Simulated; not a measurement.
K2Se (antifluorite), relaxed with r2SCAN: 6 runs in a PAW code, each a construction of maximally localised Wannier functions. It is cubic, Fm-3m (No. 225); conventional cell a = 7.681 Å, 37.76 Å³ an atom. Se is surrounded by 8 K at 3.33 Å; K is surrounded by 4 Se at 3.33 Å. Calculated for a static, non-magnetic cell.

```xyz
3
Lattice="0.0000 3.8405 3.8405 3.8405 0.0000 3.8405 3.8405 3.8405 0.0000" Properties=species:S:1:pos:R:3 pbc="T T T"
Se    0.0000    0.0000    0.0000
K     1.9202    1.9202    1.9202
K     5.7607    5.7607    5.7607
```

Windows count from the top of the filled bands; a dash means that no such window was set (without an outer window there is no disentanglement).

| functional | SCF mesh | trial orbitals | functions | mesh | window (eV) | frozen (eV) | Ω total (Å²) | Ω invariant (Å²) | largest spread (Å²) | least projectability | interpolation miss of the model's filled bands (eV, to the nearest computed level) |
| --- | --- | --- | --- | --- | --- | --- | --- | --- | --- | --- | --- |
| PBE | 4×4×4 | Se s, Se p | 4 | 4×4×4 | – | – | 7.90 | 6.76 | 1.98 | 0.92 | 0.017 |
| PBE | 4×4×4 | Se s, Se p | 4 | 6×6×6 | – | – | 8.24 | 7.07 | 2.06 | 0.92 | 0.003 |
| PBE | 4×4×4 | Se p | 3 | 4×4×4 | – | – | 7.47 | 7.41 | 2.49 | 0.92 | 0.017 |
| r2SCAN | 4×4×4 | Se s, Se p | 4 | 4×4×4 | – | – | 7.70 | 6.56 | 1.93 | 0.93 | 0.013 |
| r2SCAN | 4×4×4 | Se p | 3 | 4×4×4 | – | – | 7.26 | 7.21 | 2.42 | 0.93 | 0.013 |
| HSE06 | 4×4×4 | Se s, Se p | 4 | 4×4×4 | – | – | 7.67 | 6.51 | 1.92 | 0.94 | – |

A dash in the last column means that the miss wasn't evaluated.

For Se s, Se p with PBE the spread goes 7.90 Å² (4×4×4), 8.24 Å² (6×6×6): finite differences on a coarse mesh understate it.

The runs are scalar-relativistic, without spin-orbit coupling.

Run times: 6 timed runs behind this (inputs of 3 atoms) needed 1.8 to 54 s of wall time each (median 3.2 s), on 4 threads of Arm Neoverse V1. Launch command: `dft run input.yaml --threads 4 --pin off --max-ram 3686MiB --backend cpu --events-out ev --progress --plain --runs-dir out`. The hosts were shared with other jobs. The program was a development build.
